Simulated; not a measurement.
The calculation used DFT PBE, scalar-relativistic, plane waves, PAW. All cells share a 420 eV cutoff and Γ-centred k meshes spaced at most about 0.3 Å⁻¹ (about 0.25 or finer for metals, 2π included). No spin polarisation.

All energies are static (0 K, no zero-point motion).

Question: Order these relaxed structures of Ge5Br by energy, lowest first, with the energy over the lowest of them.
A. Space group F-43m (No. 216), cubic, a = 8.014 Å. Ge on a site of symmetry 3m is surrounded by 6 Ge at 2.82–2.85 Å, 3 Ge at 3.32 Å and 3 Br at 3.32 Å; Ge on a site of symmetry -43m is surrounded by 12 Ge at 3.32 Å and 4 Br at 3.47 Å; Br is surrounded by 16 Ge at 3.32–3.47 Å.
B. Space group Cmmm (No. 65), orthorhombic, a = 4.121 Å, b = 15.832 Å, c = 4.096 Å. Ge on a site of symmetry m2m is surrounded by 8 Ge at 2.87–2.91 Å; around Ge on a site of symmetry mmm lie 4 Br at 2.91 Å; around Ge on a second site of symmetry m2m lie 8 Ge at 2.91–2.96 Å; Br is surrounded by 4 Ge at 2.91 Å and 8 Ge at 3.55–3.60 Å.
C. Space group P6/mmm (No. 191), hexagonal, a = 4.543 Å, c = 7.859 Å. Ge on a site of symmetry 3m has 3 Ge at 2.62 Å, 4 Ge at 2.99–3.02 Å and 3 Br at 3.58 Å; Ge on a site of symmetry 6/mmm has 12 Ge at 3.02 Å and 2 Br at 3.93 Å; Br is surrounded by 12 Ge at 3.58 Å and 2 Ge at 3.93 Å (long against covalent radii, as for large ions).
D. Space group P-6m2 (No. 187), hexagonal, a = 5.739 Å, c = 6.254 Å. Around Ge on a site of symmetry 3m lie 4 Ge at 2.55–2.64 Å and 3 Br at 3.57 Å; Ge on a site of symmetry mm2 is surrounded by 4 Ge at 2.55–2.61 Å, 2 Ge at 3.13 Å and 2 Br at 3.47 Å; Br has 12 Ge at 3.47–3.57 Å (long against covalent radii, as for large ions).

Answer: C (0 meV/atom), B (41 meV/atom), D (64 meV/atom), A (129 meV/atom). Counting Ge atoms around Br (those within 1.25 times the shortest such distance or 1.15 times the sum of covalent radii; a plus sign parts nearer from farther groups; the shortest distance is added where it exceeds 1.18 times the sum of covalent radii): C has Br 12+2 from 3.6 Å; B has Br 4+8 from 2.9 Å; D has Br 12 from 3.5 Å; A has Br 16 from 3.3 Å. C holds Ge–Ge nets (shortest 2.62 Å); D holds Ge–Ge bonds in all directions (shortest 2.55 Å) (bonds between like non-metal atoms; other contacts aren't counted). All come from invented guesses. The lowest form computed isn't among them: it has space group P-6m2 (No. 187), 25.0 Å³/atom and lies 64 meV/atom below the best shown. Even the lowest of the cells shown lies +0.26 eV/atom against the elements.

For metals, differences of a few meV/atom aren't resolved. No dispersion correction is applied, so the spacing and binding between layers, chains or molecules are poorly described (P6/mmm, Cmmm), and this can change margins and order among such cells. Cells relaxed within their symmetry can be saddle points. Some candidate types were left out of the draw beforehand, so a known form may be missing.
